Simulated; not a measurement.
The calculation used DFT PBE, scalar-relativistic, plane waves, PAW. The final run on the 3-atom cell used 420 eV, a Γ-centred 6×6×1 mesh, 0.02 eV smearing and no spin polarisation.

The zero of energy is the elements' standard structures at the same level; no fitted shifts are applied.

Question: Give a relaxed trial structure of a two-dimensional semiconductor with formula GeI₂, with a gap near 2.1 eV, a formation energy near −0.35 eV/atom and about 5.3 Å² per atom, in a cell of 3 atoms.

Answer: GeI₂, layer group p-3m1 (No. 72). Only a and b repeat, and vacuum parts the sheet from its images along c. Ge at height 1.74 Å has 6 I at 3.03 Å; I at height 3.49 Å has 3 Ge at 3.03 Å.

```cif
data_structure
_symmetry_space_group_name_H-M 'P 1'
_symmetry_Int_Tables_number 1
_cell_length_a 4.2999
_cell_length_b 4.2999
_cell_length_c 30.5900
_cell_angle_alpha 90.000
_cell_angle_beta 90.000
_cell_angle_gamma 120.000
_cell_volume 489.81
loop_
_atom_site_label
_atom_site_type_symbol
_atom_site_fract_x
_atom_site_fract_y
_atom_site_fract_z
_atom_site_occupancy
Ge1 Ge 0.00000 0.00000 0.29421 1
I1 I 0.66667 0.33333 0.35123 1
I2 I 0.33333 0.66667 0.23720 1
```

- Area per atom: 5.34 Å²
- Thickness between the outermost nuclei: 3.49 Å
- Energy over the elements: −0.345 eV/atom
- Gap on the 6×6×1 mesh of the 3-atom cell: 2.13 eV

The structure comes from a generated guess, relaxed at this level; another structure or a mixture of phases may lie lower. Other answers may fit too; this one was computed.

These runs have no spin–orbit coupling, which can matter for I. Kohn–Sham gaps at this level usually fall short of measured ones. The missing spin–orbit coupling can work the other way here. The reference form of I is held partly by dispersion forces, which this level lacks. Symmetry constrained the relaxation, so the result can be a saddle point.

Wall time of the runs with 3 atoms in the input, where recorded: PBE single point, 8 s; PBE cell relaxation, 20 s. They ran on one thread of Arm Neoverse V2. Launch command: `dft run input.yaml --threads 1 --pin off --max-ram 3072MiB --backend cpu --events-out ev --progress --plain --runs-dir out`. This isn't a like-for-like benchmark. The hosts were shared with other jobs. The program was a development build.
